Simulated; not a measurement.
**Structures of Ni3O: which is lowest?**

Plane-wave DFT with scalar-relativistic PAW potentials, cutoff 420 eV, Γ-centred meshes chosen by cell and gap, Gaussian smearing with energies taken to zero width. Every cell was relaxed (cell and atoms) in a run of its own, within the symmetry of its start. Functional: PBE.

Relaxed structures (starts from databases or built by putting these elements on another compound's sites):
A. Fm-3m, 4 atoms in the computed cell, a = 5.515 Å; sites (symmetry × multiplicity) Ni -43m × 8 + m-3m × 4, O m-3m × 4; start: built
B. Pm-3m, 4 atoms in the computed cell, a = 3.484 Å; sites (symmetry × multiplicity) Ni 4/mm.m × 3, O m-3m × 1; start: built
C. Pm-3n, 8 atoms in the computed cell, a = 4.414 Å; sites (symmetry × multiplicity) Ni -4m.2 × 6, O m-3. × 2; start: built

Rank them by energy. Could pressure change the order?

| structure | group | E − E(lowest) (meV/atom) | V (Å³/atom) | gap on mesh (eV) |
| --- | --- | --- | --- | --- |
| A | Fm-3m | 0.0 | 10.49 | 0.00 |
| B | Pm-3m | 55 | 10.57 | 0.00 |
| C | Pm-3n | 128 | 10.75 | 0.00 |

A is lowest, 55 meV/atom under B. The lowest is also the densest of these, so pressure wouldn't bring one of the others in at first order. Other structures may lie lower than all of these, and vibrations aren't counted.

Moments started parallel, and an antiferromagnetic order may lie lower. Magnetic cells started from one order each; another order can shift an energy by tens of meV per atom.

Timing: 3 timed runs behind this (PBE cell relaxation; inputs of 4 to 8 atoms) took 83 s to 2.5 min of wall time each, on one thread of Intel Xeon Platinum 8259CL (Skylake/Cascade Lake). Launch command: `dft run input.yaml --threads 1 --pin off --max-ram 2560MiB --backend cpu --events-out ev --progress --plain --runs-dir out`. The hosts were shared with other jobs. The program was a development build.
